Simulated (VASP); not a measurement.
# K2H (P3m1) in VASP: reference runs

Aim: a first look at K2H with PBE, on the cell as given and on a disturbed one.

All numbers are computed with VASP 6.6.1; they aren't measurements. Logs are shortened: lines on timing, memory, paths and dates and some standing lists are left out, and cuts for length are marked.

## (1) The structure

The structure is trigonal, space group P3m1 (No. 156). Conventional cell: a = 4.457 Å, b = 4.457 Å, c = 7.785 Å, α = 90.00°, β = 90.00°, γ = 120.00°. K (site symmetry 3m) is surrounded by 1 H at 2.71 Å. Around K (site symmetry 3m) lie 3 H at 2.73 Å. H (site symmetry 3m) is surrounded by 4 K at 2.71 to 2.73 Å.

The cell was built by a generator and needn't be a form met in nature.

## (2) Single point, PBE

Contents of INCAR:

```
SYSTEM = K2H
ALGO = Normal ; EDIFF = 1E-7
ENCUT = 520 ; GGA = PE
ISIF = 2 ; ISMEAR = -1
LASPH = .TRUE. ; LCHARG = .FALSE.
LREAL = .FALSE. ; LWAVE = .FALSE.
NBANDS = 16 ; NELM = 60
PREC = Accurate ; SIGMA = 0.05
```

Contents of KPOINTS:

```
k-points
0
G
  7 7 4
  0 0 0
```

Contents of POSCAR:

```
K2H
1.0
    4.4570400000      0.0000000000      0.0000000000
   -2.2285200000      3.8599100000      0.0000000000
    0.0000000000      0.0000000000      7.7850600000
K H
2 1
Direct
    0.3333300000      0.6666700000      0.0210400000
    0.6666700000      0.3333300000      0.4846100000
    0.3333300000      0.6666700000      0.3693500000
```

Potentials or basis: VASP PAW PBE potentials, release 64 (K_sv, H).

The run is started by

```console
> cat potpaw_PBE.64/K_sv/POTCAR potpaw_PBE.64/H/POTCAR > POTCAR
> mpirun -np 1 vasp_std > vasp.out
```

OUTCAR:

```text
SYSTEM = K2H
   EDIFF = 1E-7
   ENCUT = 520
   GGA = PE
   ISIF = 2
   ISMEAR = -1
   LASPH = .TRUE.
   LREAL = .FALSE.
   NELM = 60
   PREC = Accurate

 ion  position               nearest neighbor table
   1  0.333  0.667  0.021-
   2  0.667  0.333  0.485-
   3  0.333  0.667  0.369-

  LATTYP: Found a hexagonal cell.
 ALAT       =     4.4570400000
 C/A-ratio  =     1.7466883851

  Lattice vectors:

 A1 = (   4.4570400000,   0.0000000000,   0.0000000000)
 A2 = (  -2.2285200000,   3.8599100000,   0.0000000000)
 A3 = (   0.0000000000,   0.0000000000,   7.7850600000)

Analysis of symmetry for initial positions (statically):
=====================================================================
 Subroutine PRICEL returns:
 Original cell was already a primitive cell.

 Routine SETGRP: Setting up the symmetry group for a
 hexagonal supercell.

 Subroutine GETGRP returns: Found  2 space group operations
 (whereof  2 operations were pure point group operations)
 out of a pool of 24 trial point group operations.

The static configuration has the point symmetry C_1h.

Analysis of symmetry for dynamics (positions and initial velocities):
=====================================================================
 Subroutine PRICEL returns:
 Original cell was already a primitive cell.

 Routine SETGRP: Setting up the symmetry group for a
 hexagonal supercell.

 Subroutine GETGRP returns: Found  2 space group operations
 (whereof  2 operations were pure point group operations)
 out of a pool of 24 trial point group operations.

The dynamic configuration has the point symmetry C_1h.

 Subroutine INISYM returns: Found  2 space group operations
 (whereof  2 operations are pure point group operations),
 and found     1 'primitive' translations

----------------------------------------------------------------------------------------

                                     Primitive cell

  volume of cell :     133.9324

  direct lattice vectors                    reciprocal lattice vectors
     4.457040000  0.000000000  0.000000000     0.224364152  0.129536699  0.000000000
    -2.228520000  3.859910000  0.000000000     0.000000000  0.259073398  0.000000000
     0.000000000  0.000000000  7.785060000     0.000000000  0.000000000  0.128451162

  length of vectors
     4.457040000  4.457040116  7.785060000     0.259073405  0.259073398  0.128451162

  position of ions in fractional coordinates (direct lattice)
     0.333330000  0.666670000  0.021040000
     0.666670000  0.333330000  0.484610000
     0.333330000  0.666670000  0.369350000

[... 81 lines left out ...]
   IBRION =     -1    ionic relax: 0-MD 1-quasi-New 2-CG
   NFREE  =      0    steps in history (QN), initial steepest desc. (CG)
   ISIF   =      2    stress and relaxation
   ISYM   =      2    0-nonsym 1-usesym 2-fastsym
   POTIM  = 0.5000    time-step for ionic-motion
   TEBEG  =    0.0;   TEEND  =   0.0 temperature during run
   PSTRESS=    0.0 pullay stress
   NELECT =      19.0000    total number of electrons
   NUPDOWN=      -1.0000    fix difference up-down
   EMIN   =  10.00;   EMAX   =-10.00  energy-range for DOS
   EFERMI =   0.00;   METHOD = LEGACY
   ISMEAR =    -1;   SIGMA  =   0.05  broadening in eV -4-tet -1-fermi 0-gaus
   EFERMI_NEDOS =   21; number of points for ismear=-14 and -15
   IALGO  =     38    algorithm
   IMIX   =      4    mixing-type and parameters
     AMIX     =   0.40;   BMIX     =  1.00
     AMIX_MAG =   1.60;   BMIX_MAG =  1.00
  volume/ion in A,a.u.               =      44.64       301.27
  Fermi-wavevector in a.u.,A,eV,Ry     =   0.853816  1.613478  9.918664  0.729001
  Thomas-Fermi vector in A             =   1.970316
   LORBIT       =      0    0 simple, 1 ext, 2 COOP (PROOUT), +10 PAW based schemes
   GGA     = PE    functional components
   LHFCALC =     F    Hartree Fock is set to
   AEXX    =    0.0000 exact exchange contribution
   IVDW    =     0    specifies the selected vdW correction
   LEPSILON=     F    determine dielectric tensor
   LRPA    =     F    only Hartree local field effects (RPA)
 non-spin polarized calculation
  energy-cutoff  :      520.00
  volume of cell :      133.93
 maximum number of plane-waves:      3627
 NGX is ok and might be reduce to    36
   NGX = 17   NGY = 17   NGZ = 29

 number of electron      18.9999999 magnetization

 Free energy of the ion-electron system (eV)
  ---------------------------------------------------
  ext. energy  EPLUGINS =         0.00000000
  ---------------------------------------------------
  free energy    TOTEN  =        -5.57818713 eV

  energy without entropy =       -5.56208317  energy(sigma->0) =       -5.57013515

 E-fermi :   0.0857     XC(G=0):  -5.8670

 val. band max:        0.0831059376   @ k =  -0.4286   0.2857   0.2500
 cond. band min:       0.1118329779   @ k =  -0.1429   0.4286   0.2500
 fundamental gap:      0.0287270404
 Fermi energy:         0.0857474694

 k-point     1 :       0.0000    0.0000    0.0000
  band No.  band energies     occupation
      1     -31.9791      2.00000
      2     -31.5869      2.00000
      3     -15.4582      2.00000
      4     -15.4582      2.00000
      5     -15.4221      2.00000
      6     -15.1317      2.00000
[... 433 lines left out ...]
      3     -15.5136      2.00000
      4     -15.4712      2.00000
      5     -15.4102      2.00000
      6     -15.1277      2.00000
[... 8 lines left out ...]
     15       4.7386      0.00000
     16       5.0175      0.00000

 [... further k-points ...]

------------------------ aborting loop because EDIFF is reached ----------------------------------------

  FORCE on cell =-STRESS in cart. coord.  units (eV):
  Direction    XX          YY          ZZ          XY          YZ          ZX
  --------------------------------------------------------------------------------------
  -------------------------------------------------------------------------------------
  Total       -0.0001908     -0.0001472     -0.0492262      0.0000377      0.0000185     -0.0000321
  in kB       -0.0022827     -0.0017615     -0.5888722      0.0004514      0.0002219     -0.0003844
  external PRESSURE =      -0.1976388 kB  Pullay stress =       0.0000000 kB

 VOLUME and BASIS-vectors are now :
 -----------------------------------------------------------------------------
  energy-cutoff  :      520.00
  volume of cell :      133.93
      direct lattice vectors                 reciprocal lattice vectors
     4.457040000  0.000000000  0.000000000     0.224364152  0.129536699  0.000000000
    -2.228520000  3.859910000  0.000000000     0.000000000  0.259073398  0.000000000
     0.000000000  0.000000000  7.785060000     0.000000000  0.000000000  0.128451162

 POSITION                                       TOTAL-FORCE (eV/Angst)
 -----------------------------------------------------------------------------------
     -0.00002      2.57329      0.16380         0.000003     -0.000002      0.003020
      2.22854      1.28662      3.77272        -0.000036      0.000021      0.000794
     -0.00002      2.57329      2.87541         0.000033     -0.000019     -0.003814
 -----------------------------------------------------------------------------------
    total drift:                               -0.000001      0.000001      0.000061

  FREE ENERGIE OF THE ION-ELECTRON SYSTEM (eV)
  ---------------------------------------------------
  free  energy   TOTEN  =        -5.5781871327 eV

  energy  without entropy=       -5.5620831695  energy(sigma->0) =       -5.57013515
```

OSZICAR:

```text
N       E                     dE             d eps       ncg     rms          rms(c)
DAV:   1     0.116797697444E+03    0.11680E+03   -0.79786E+03  1920   0.930E+02
DAV:   2     0.244502104446E+01   -0.11435E+03   -0.11189E+03  2232   0.281E+02
DAV:   3    -0.635282438714E+01   -0.87978E+01   -0.87786E+01  3760   0.562E+01
DAV:   4    -0.659138219525E+01   -0.23856E+00   -0.23805E+00  2704   0.841E+00
DAV:   5    -0.659794841410E+01   -0.65662E-02   -0.65649E-02  3296   0.927E-01    0.495E+00
DAV:   6    -0.575730216166E+01    0.84065E+00   -0.12776E+00  2168   0.274E+00    0.299E+00
DAV:   7    -0.555779443004E+01    0.19951E+00   -0.12294E+00  2608   0.257E+00    0.151E+00
DAV:   8    -0.558296213025E+01   -0.25168E-01   -0.98612E-02  2592   0.113E+00    0.377E-01
DAV:   9    -0.557685786937E+01    0.61043E-02   -0.20884E-02  2760   0.372E-01    0.158E-01
DAV:  10    -0.557797231868E+01   -0.11144E-02   -0.68947E-03  2704   0.263E-01    0.650E-02
DAV:  11    -0.557815814409E+01   -0.18583E-03   -0.72016E-04  2648   0.974E-02    0.236E-02
DAV:  12    -0.557818796154E+01   -0.29817E-04   -0.80023E-05  2592   0.433E-02    0.115E-02
DAV:  13    -0.557818752650E+01    0.43503E-06   -0.71166E-06  3232   0.137E-02    0.444E-03
DAV:  14    -0.557818735014E+01    0.17636E-06   -0.16058E-06  2840   0.667E-03    0.294E-03
DAV:  15    -0.557818705250E+01    0.29764E-06   -0.16293E-06  2152   0.386E-03    0.962E-04
DAV:  16    -0.557818713267E+01   -0.80174E-07   -0.10665E-07  2328   0.159E-03
   1 F= -.55781871E+01 E0= -.55701352E+01  d E =-.161040E-01
```

It took 90 s on 1 thread of AMD EPYC 9R45 (Zen 5), shared host; peak memory 0.29 GiB.

Results:

- Free energy: -5.5782 eV
- Pressure: 0.0 GPa
- Largest force: 0.004 eV/Å
- Band gap on the k mesh: none (metal or under the smearing width)

Forces on the atoms (eV/Å):
```
K    0.000  0.000  0.003
K    0.000  0.000  0.001
H    0.000  0.000 -0.004
```

## (3) Single point, PBE (atoms moved at random, drawn with an rms of 0.05 Å)

Contents of INCAR:

```
PREC = Accurate
ENCUT = 520
EDIFF = 1E-7
ISMEAR = -1
SIGMA = 0.05
LREAL = F
LASPH = T
NELM = 60
ALGO = Normal
ISIF = 2
LWAVE = F
LCHARG = T
GGA = PE
LELF = T
LVHAR = T
NBANDS = 16
```

Contents of KPOINTS:

```
Automatic mesh
0
Gamma
  7 7 4
```

Contents of POSCAR:

```
K2H
1.0
    4.4570400000      0.0000000000      0.0000000000
   -2.2285200000      3.8599100000      0.0000000000
    0.0000000000      0.0000000000      7.7850600000
K H
2 1
Direct
    0.3259590000      0.6547040000      0.0190770000
    0.6679360000      0.3374550000      0.4812640000
    0.3396100000      0.6774640000      0.3669580000
```

Potentials or basis: VASP PAW PBE potentials, release 64 (K_sv, H).

The run is started by

```console
> cat potpaw_PBE.64/K_sv/POTCAR potpaw_PBE.64/H/POTCAR > POTCAR
> mpirun -np 1 vasp_std > vasp.out
```

OUTCAR:

```text
PREC = Accurate
   ENCUT = 520
   EDIFF = 1E-7
   ISMEAR = -1
   LREAL = F
   LASPH = T
   NELM = 60
   ISIF = 2
   GGA = PE

 ion  position               nearest neighbor table
   1  0.326  0.655  0.019-
   2  0.668  0.337  0.481-
   3  0.340  0.677  0.367-

  LATTYP: Found a hexagonal cell.
 ALAT       =     4.4570400000
 C/A-ratio  =     1.7466883851

  Lattice vectors:

 A1 = (   4.4570400000,   0.0000000000,   0.0000000000)
 A2 = (  -2.2285200000,   3.8599100000,   0.0000000000)
 A3 = (   0.0000000000,   0.0000000000,   7.7850600000)

Analysis of symmetry for initial positions (statically):
=====================================================================
 Subroutine PRICEL returns:
 Original cell was already a primitive cell.

 Routine SETGRP: Setting up the symmetry group for a
 hexagonal supercell.

 Subroutine GETGRP returns: Found  1 space group operations
 (whereof  1 operations were pure point group operations)
 out of a pool of 24 trial point group operations.

[... 164 lines left out ...]

 E-fermi :   0.0889     XC(G=0):  -5.8666

 val. band max:        0.0865964103   @ k =   0.1429   0.2857  -0.2500
 cond. band min:       0.1129319137   @ k =  -0.1429   0.4286   0.2500
 fundamental gap:      0.0263355034
 Fermi energy:         0.0889153307

 k-point     1 :       0.0000    0.0000    0.0000
  band No.  band energies     occupation
      1     -31.9772      2.00000
      2     -31.5873      2.00000
      3     -15.4567      2.00000
      4     -15.4562      2.00000
      5     -15.4204      2.00000
      6     -15.1328      2.00000
[... 433 lines left out ...]
      3     -15.5281      2.00000
      4     -15.5054      2.00000
      5     -15.4007      2.00000
      6     -15.1237      2.00000
[... 8 lines left out ...]
     15       3.2004      0.00000
     16       4.3159      0.00000

 [... further k-points ...]

------------------------ aborting loop because EDIFF is reached ----------------------------------------

  FORCE on cell =-STRESS in cart. coord.  units (eV):
  Direction    XX          YY          ZZ          XY          YZ          ZX
  --------------------------------------------------------------------------------------
  -------------------------------------------------------------------------------------
  Total       -0.0003147      0.0111648     -0.0374919     -0.0046804      0.0068147      0.0036679
  in kB       -0.0037652      0.1335596     -0.4485004     -0.0559902      0.0815218      0.0438777
  external PRESSURE =      -0.1062353 kB  Pullay stress =       0.0000000 kB

 VOLUME and BASIS-vectors are now :
 -----------------------------------------------------------------------------
  energy-cutoff  :      520.00
  volume of cell :      133.93
      direct lattice vectors                 reciprocal lattice vectors
     4.457040000  0.000000000  0.000000000     0.224364152  0.129536699  0.000000000
    -2.228520000  3.859910000  0.000000000     0.000000000  0.259073398  0.000000000
     0.000000000  0.000000000  7.785060000     0.000000000  0.000000000  0.128451162

 POSITION                                       TOTAL-FORCE (eV/Angst)
 -----------------------------------------------------------------------------------
     -0.00621      2.52710      0.14852         0.000690      0.007762     -0.003672
      2.22499      1.30255      3.74667         0.005123      0.016756      0.008989
      0.00391      2.61495      2.85679        -0.005813     -0.024518     -0.005317
 -----------------------------------------------------------------------------------
    total drift:                               -0.000007      0.000042     -0.000047

  FREE ENERGIE OF THE ION-ELECTRON SYSTEM (eV)
  ---------------------------------------------------
  free  energy   TOTEN  =        -5.5775766162 eV

  energy  without entropy=       -5.5614404135  energy(sigma->0) =       -5.56950851
```

stdout:

```text
POSCAR found type information on POSCAR K H
 POSCAR found :  2 types and       3 ions
 scaLAPACK will be used
 LDA part: xc-table for (Slater+PW92), standard interpolation
 POSCAR, INCAR and KPOINTS ok, starting setup
 FFT: planning ... GRIDC
 FFT: planning ... GRID_SOFT
 FFT: planning ... GRID
 WAVECAR not read
 entering main loop
```

Run time: 2.5 min. Hardware: 1 thread of AMD EPYC 9R45 (Zen 5), shared host; peak memory 0.34 GiB.

What came out:

```yaml
Free_energy: -5.5776 eV
Pressure: 0.0 GPa
Largest_force: 0.026 eV/Å
Band_gap_on_the_k_mesh: none (metal or under the smearing width)
```

Forces on the atoms (eV/Å):
```
K    0.001  0.008 -0.004
K    0.005  0.017  0.009
H   -0.006 -0.025 -0.005
```
